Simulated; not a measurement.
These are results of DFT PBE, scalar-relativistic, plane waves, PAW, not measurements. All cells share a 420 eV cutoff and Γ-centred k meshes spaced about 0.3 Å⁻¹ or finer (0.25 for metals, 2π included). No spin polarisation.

These are static total energies at zero pressure.

Two relaxed structures of Ti₄Ge₃:

A.

Space group I-43m (No. 217). a = 6.183 Å, b = 6.183 Å, c = 6.183 Å, α = 90.00°, β = 90.00°, γ = 90.00°
```csv
atom,site,symmetry,x,y,z
Ti,8c,.3m,0.3002,0.3002,0.3002
Ge,6b,-42.m,0.5000,0.0000,0.0000
```

B.

Space group I4/mmm (No. 139). a = 3.414 Å, b = 3.414 Å, c = 19.448 Å, α = 90.00°, β = 90.00°, γ = 90.00°
```tsv
atom	site	symmetry	x	y	z
Ti	4e	4mm	0.5000	0.5000	0.2098
Ti	4e	4mm	0.0000	0.0000	0.4313
Ge	4e	4mm	0.5000	0.5000	0.3519
Ge	2a	4/mmm	0.0000	0.0000	0.0000
```

**Question.** Which would you expect to be lower, and how large is the difference?

**Answer.** B is lower, by 90 meV/atom. A has space group I-43m (No. 217), 16.9 Å³/atom and no gap on its mesh; B has space group I4/mmm (No. 139), 16.2 Å³/atom and no gap. Counting Ge atoms around Ti (those within 1.25 times the shortest such distance or 1.15 times the sum of covalent radii; a plus sign parts nearer from farther groups; a slash parts the counts of unlike sites), A has Ti 3+3 and B has Ti 5/8. The denser one is the lower, and pressure would at first widen the difference. In A, around Ti lie 3 Ge at 2.55 Å and 3 Ge at 2.90 Å; Ge has 4 Ti at 2.55 Å, 4 Ti at 2.90 Å and 4 Ge at 3.09 Å. In B, around Ti on its first site lie 5 Ge at 2.70–2.76 Å, 5 Ti at 2.74–2.88 Å and 4 Ti at 3.41 Å; Ti on its second site has 2 Ti at 2.67–2.74 Å, 8 Ge at 2.76–2.87 Å and 4 Ti at 3.41 Å; Ge on a site of symmetry 4mm is surrounded by 9 Ti at 2.70–2.87 Å, 1 Ge at 2.88 Å and 4 Ge at 3.41 Å; 1 more site not described. Both come from trial cells of a structure search, whose lowest cell (I-43d, 16.5 Å³/atom) lies 178 meV/atom below the lower of the two.

Trial moments fell under 0.15 μB along the way in I-43m and I4/mmm; another start might hold them. Cells relaxed within their symmetry can be saddle points. Some candidate types were left out of the draw beforehand, so a known form may be missing.

Wall-clock times, where recorded: PBE single point (2 runs, 7 atoms), 25 s to 1.7 min each; PBE cell relaxation (3 runs, 7 to 14 atoms), 70 s to 4 min each. They ran on one thread of Intel Xeon at 2.7 GHz. Launch command: `dft run input.yaml --threads 1 --pin off --max-ram 2560MiB --backend cpu --events-out ev --progress --plain --runs-dir out`. Each time covers all that its run computed. The hosts were shared, so the times are rough. The program was a development build.
